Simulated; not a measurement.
The calculation used DFT PBE, scalar-relativistic, plane waves, PAW. Settings: cutoff 420 eV, Γ-centred meshes spaced at most about 0.3 Å⁻¹, and about 0.25 Å⁻¹ or finer for metals (2π included), Gaussian smearing. No spin polarisation.

These are static total energies at zero pressure.

Compare these two cells of Ge2Sb2Te, each relaxed at this level.

A.

Space group P3m1 (No. 156). a = 4.079 Å, b = 4.079 Å, c = 9.202 Å, α = 90.00°, β = 90.00°, γ = 120.00°
| atom | site | symmetry | x | y | z |
| --- | --- | --- | --- | --- | --- |
| Ge | 1a | 3m. | 0.0000 | 0.0000 | 0.9961 |
| Ge | 1c | 3m. | 0.6667 | 0.3333 | 0.6182 |
| Sb | 1c | 3m. | 0.6667 | 0.3333 | 0.1724 |
| Sb | 1b | 3m. | 0.3333 | 0.6667 | 0.8071 |
| Te | 1b | 3m. | 0.3333 | 0.6667 | 0.4061 |

B.

Space group Cmc2_1 (No. 36). a = 12.291 Å, b = 7.330 Å, c = 7.004 Å, α = 90.00°, β = 90.00°, γ = 90.00°
```tsv
atom	site	symmetry	x	y	z
Ge	8b	1	0.8295	0.8537	0.2913
Sb	8b	1	0.6375	0.7012	0.1726
Te	4a	m..	0.5000	0.1803	0.1384
```

Task: Which would you expect to be lower, and how large is the difference?

Result: B is lower, by 89 meV/atom. A has space group P3m1 (No. 156), 26.5 Å³/atom and no gap on its mesh; B has space group Cmc2_1 (No. 36), 31.5 Å³/atom and no gap. Counting all near atoms (for each partner element, those within 1.25 times its shortest distance or 1.15 times the sum of covalent radii, where it is the nearest in units of that sum or under 1.3; a plus sign parts groups by distance over the sum of covalent radii), A has Ge 6, Sb 6, Te 7 and B has Ge 4, Sb 3+1, Te 2. The lower one is the more open, so pressure narrows the difference. Even the lower one lies +0.07 eV/atom against the reference forms of the elements (uncorrected), so neither is stable at this level. In A, Ge on its first site is surrounded by 6 Sb at 2.86–2.93 Å; Sb on its first site is surrounded by 3 Ge at 2.86 Å and 3 Te at 3.19 Å; Te has 3 Ge at 3.06 Å and 3 Sb at 3.19 Å; 2 more sites not described. In B, Ge is surrounded by 1 Te at 2.67 Å and 3 Sb at 2.71–2.74 Å; Sb is surrounded by 3 Ge at 2.71–2.74 Å; Te has 2 Ge at 2.67 Å. Both come from invented guesses.

These runs have no spin–orbit coupling, which can matter for Sb and Te. Cells relaxed within their symmetry can be saddle points.
